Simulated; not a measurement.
Level of theory: DFT PBE, scalar-relativistic, plane waves, PAW. Settings: cutoff 420 eV, Γ-centred meshes spaced at most about 0.3 Å⁻¹, and about 0.25 Å⁻¹ or finer for metals (2π included), Gaussian smearing. No spin polarisation.

All energies are static (0 K, no zero-point motion).

Question: Order these relaxed structures of Sn₂Te₃Pt by energy, lowest first, with the energy over the lowest of them.
A.

Space group P4/mmm (No. 123). a = 5.836 Å, b = 5.836 Å, c = 5.667 Å, α = 90.00°, β = 90.00°, γ = 90.00°
| atom | site | symmetry | x | y | z |
| --- | --- | --- | --- | --- | --- |
| Sn | 2e | mmm. | 0.0000 | 0.5000 | 0.5000 |
| Te | 1b | 4/mmm | 0.0000 | 0.0000 | 0.5000 |
| Te | 1c | 4/mmm | 0.5000 | 0.5000 | 0.0000 |
| Te | 1a | 4/mmm | 0.0000 | 0.0000 | 0.0000 |
| Pt | 1d | 4/mmm | 0.5000 | 0.5000 | 0.5000 |

B.

Space group R-3m:H (No. 166). a = 7.684 Å, b = 7.684 Å, c = 10.482 Å, α = 90.00°, β = 90.00°, γ = 120.00°
```csv
atom,site,symmetry,x,y,z
Sn,6c,3m,0.3333,0.6667,0.3126
Te,9d,.2/m,0.8333,0.1667,0.1667
Pt,3a,-3m,0.0000,0.0000,0.0000
```

C.

Space group P6/mmm (No. 191). a = 5.788 Å, b = 5.788 Å, c = 6.349 Å, α = 90.00°, β = 90.00°, γ = 120.00°
```json
{"atom": "Sn", "site": "2c", "symmetry": "-6m2", "x": "0.6667", "y": "0.3333", "z": "0.0000"}
{"atom": "Te", "site": "3g", "symmetry": "mmm", "x": "0.0000", "y": "0.5000", "z": "0.5000"}
{"atom": "Pt", "site": "1a", "symmetry": "6/mmm", "x": "0.0000", "y": "0.0000", "z": "0.0000"}
```

D.

Space group P4/mmm (No. 123). a = 3.670 Å, b = 3.670 Å, c = 11.530 Å, α = 90.00°, β = 90.00°, γ = 90.00°
```csv
atom,site,symmetry,x,y,z
Sn,2h,4mm,0.5000,0.5000,0.3234
Te,2g,4mm,0.0000,0.0000,0.8680
Te,1b,4/mmm,0.0000,0.0000,0.5000
Pt,1c,4/mmm,0.5000,0.5000,0.0000
```

Answer: B (0 meV/atom), D (107 meV/atom), A (197 meV/atom), C (481 meV/atom). Counting Te atoms around Pt and Sn (those within 1.25 times the shortest such distance or 1.15 times the sum of covalent radii; the shortest distance is added where it exceeds 1.18 times the sum of covalent radii): B has Sn 3, Pt 6; D has Sn 8 from 3.3 Å, Pt 8; A has Sn 2, Pt 2; C has Sn 6 from 3.6 Å, Pt 12 from 4.3 Å. A holds Te–Te chains (shortest 2.83 Å); C holds Te–Te nets (shortest 2.89 Å) (bonds between like non-metal atoms; other contacts aren't counted). All come from invented guesses.

Spin–orbit coupling, which can matter for Pt and Te, is left out. Cells relaxed within their symmetry can be saddle points. Some structure types and database cells were kept out of the candidates from the start, so a known form may be missing.
